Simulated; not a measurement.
# Guessed and relaxed cells of TiTe2As5

This trial cell of TiTe2As5 was written down by chemical analogy (P-3m1, No. 164). Its size is a guess.

start:

Space group P-3m1 (No. 164). a = 3.780 Å, b = 3.780 Å, c = 30.900 Å, α = 90.00°, β = 90.00°, γ = 120.00°
| atom | site | symmetry | x | y | z |
| --- | --- | --- | --- | --- | --- |
| Ti | 2d | 3m. | 0.3333 | 0.6667 | 0.2783 |
| Te | 2c | 3m. | 0.0000 | 0.0000 | 0.2227 |
| Te | 2d | 3m. | 0.6667 | 0.3333 | 0.3340 |
| As | 2c | 3m. | 0.0000 | 0.0000 | 0.5770 |
| As | 2d | 3m. | 0.6667 | 0.3333 | 0.5366 |
| As | 2c | 3m. | 0.0000 | 0.0000 | 0.9068 |
| As | 2d | 3m. | 0.3333 | 0.6667 | 0.8663 |
| As | 2d | 3m. | 0.3333 | 0.6667 | 0.0204 |

Level of theory: DFT PBE, scalar-relativistic, plane waves, PAW. Cutoff 420 eV, Gaussian smearing, Γ-centred meshes. Cell and atoms relax first on a coarse mesh, the cell is then made exact in the group found at 0.06 to 0.08 Å, and last on a converged mesh; the steps can't lower the symmetry of their start. No spin polarisation.

end:

Space group P-3m1 (No. 164). a = 3.741 Å, b = 3.741 Å, c = 33.433 Å, α = 90.00°, β = 90.00°, γ = 120.00°
| atom | site | symmetry | x | y | z |
| --- | --- | --- | --- | --- | --- |
| Ti | 2d | 3m. | 0.3333 | 0.6667 | 0.2822 |
| Te | 2c | 3m. | 0.0000 | 0.0000 | 0.2300 |
| Te | 2d | 3m. | 0.6667 | 0.3333 | 0.3342 |
| As | 2c | 3m. | 0.0000 | 0.0000 | 0.5767 |
| As | 2d | 3m. | 0.6667 | 0.3333 | 0.5370 |
| As | 2c | 3m. | 0.0000 | 0.0000 | 0.9055 |
| As | 2d | 3m. | 0.3333 | 0.6667 | 0.8655 |
| As | 2d | 3m. | 0.3333 | 0.6667 | 0.0198 |

The symmetry stays P-3m1 (No. 164). The volume per atom grows by 6.0 %, from 23.9 to 25.3 Å³. The shortest distance goes from 2.51 Å (As–As) to 2.53 Å (As–As).

For TiTe2As5, the volume per atom is 25.3 Å³ and the density is 5.6 g/cm³. The formation energy is −0.26 eV/atom. The gap on the 12×12×1 mesh of the 16-atom cell is 0 eV (a metal).

Energies over the elements count from the elements' standard structures at the same level, with no fitted energy shifts. Whether it is stable depends on the other phases of the system, which aren't compared here.

The last run used Gaussian smearing of 0.10 eV. Weakly bound directions are ill-defined at this level, which has no dispersion term. These runs have no spin–orbit coupling, which can matter for Te. The reference forms of As and Te are held partly by dispersion forces, which this level lacks. A structure relaxed within its symmetry needn't be a true minimum.

Wall-clock times with 16 atoms in the input, where recorded: PBE single point, 3.1 min; PBE cell relaxation (2 runs), 1.8 to 14 min each. They ran on one thread of Arm Neoverse V1. Launch command: `dft run input.yaml --threads 1 --pin off --max-ram 2560MiB --backend cpu --events-out ev --progress --plain --runs-dir out`. Each time covers all that its run computed. The hosts were shared, and the program was a development build.
